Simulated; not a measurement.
## CuNi5 and its competing phases

Theory: DFT PBE, scalar-relativistic, plane waves, PAW. All cells share a 420 eV cutoff and Γ-centred k meshes spaced at most about 0.3 Å⁻¹ (about 0.25 or finer for metals, 2π included). Spin is collinear.

Formation energies are uncorrected and refer to the elements' standard structures at the same level.

All energies are static (0 K, no zero-point motion). For metals, differences of a few meV/atom aren't resolved. Another magnetic order may lie lower.

The competitors are the elements and 3 reference phases of this chemical system (from databases or known types: Cu3Ni, CuNi, CuNi3), relaxed at the same level; other known phases may be missing.

The candidate was reached from: Cu and Ni ordered on fcc sites.

```yaml
crystal:
  lattice:
    - [2.49874, 0.00000, 0.00000]
    - [0.00000, 2.49874, 0.00000]
    - [0.00000, 0.00000, 10.61770]
  atoms:
    - { symbol: Cu, position: [0.50000, 0.50000, 0.50000] }
    - { symbol: Ni, position: [0.00000, 0.00000, 0.67205] }
    - { symbol: Ni, position: [0.50000, 0.50000, 0.83497] }
    - { symbol: Ni, position: [0.00000, 0.00000, 0.00000] }
    - { symbol: Ni, position: [0.50000, 0.50000, 0.16503] }
    - { symbol: Ni, position: [0.00000, 0.00000, 0.32795] }
```

Question: Is it stable, and against what?

Answer: Not stable. Its formation energy is 0.017 eV/atom. The lowest competing mixture at this composition is this:

```
phase  space group   source  share of atoms  ΔE_f (eV/atom)
   Cu            -  element          0.1667         -0.0001
   Ni            -  element          0.8333         -0.0004
```

The lowest database cells of Cu (-0.0001) and Ni (-0.0004) lie slightly below the reference, hence the non-zero entries.

The mixture lies at 0.000 eV/atom, and the candidate lies 17 meV/atom above it. The candidate matches no cell in the subsets of the Crystallography Open Database and the Materials Project at hand. That margin is within the range where metastable phases are often made. Whether it is a true minimum wasn't tested by phonons. It carries parallel moments up to 0.6 μB.
